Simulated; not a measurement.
A trial structure of Si was built thus: 4-connected net of one element (Fddd, No. 70). Lengths were set from tabulated atomic sizes, so they are only a guess.

```cif
data_structure
_symmetry_space_group_name_H-M 'Fddd:1'
_symmetry_Int_Tables_number 70
_cell_length_a 3.2528
_cell_length_b 6.7394
_cell_length_c 10.8689
_cell_angle_alpha 90.000
_cell_angle_beta 90.000
_cell_angle_gamma 90.000
_cell_volume 238.27
loop_
_atom_site_label
_atom_site_type_symbol
_atom_site_symmetry_multiplicity
_atom_site_Wyckoff_symbol
_atom_site_fract_x
_atom_site_fract_y
_atom_site_fract_z
_atom_site_occupancy
Si1 Si 16 g 0.00000 0.00000 0.81733 1
```

Theory: DFT PBE, scalar-relativistic, plane waves, PAW. Cutoff 420 eV, Gaussian smearing, Γ-centred meshes. Cell and atoms relax first on a coarse mesh and then on a finer one. In between, the cell is made exact in the group found at 0.06 Å. In metals the finer mesh still leaves noise of several meV/atom or more. The steps can't lower the symmetry of their start. No spin polarisation.

A guess keeps its type if space group and coordination stay and the shape of the cell changes little (axis ratios within about 15 %, angles within 6°); the volume may change.

Task: Does it keep its structure type, or change into something else?

Result: It keeps its type. The symmetry stays Fddd (No. 70). The volume per atom grows by 24.6 %, from 14.9 to 18.6 Å³. The shortest distance goes from 2.19 Å (Si–Si) to 2.36 Å (Si–Si). Counting neighbours within 15 % of an atom's shortest distance, the start has Si 4 and the end Si 4.

The last run used a 14×14×14 mesh for its 4-atom cell and Gaussian smearing of 0.10 eV. A structure relaxed within its symmetry needn't be a true minimum. Another cell of Si relaxed alike, in P6_3/mmc, lies 259 meV/atom lower, so this cell isn't the stable form at this level.

Wall-clock times, where recorded: PBE single point (4 atoms), 2.4 s; PBE cell relaxation (3 runs, 4 to 12 atoms), 19 s to 1.8 min each. They ran on one thread of Arm Neoverse V1. Launch command: `dft run input.yaml --threads 1 --pin off --max-ram 2560MiB --backend cpu --events-out ev --progress --plain --runs-dir out`. Each time covers all that its run computed. The hosts were shared, so the times are rough. The program was a development build.
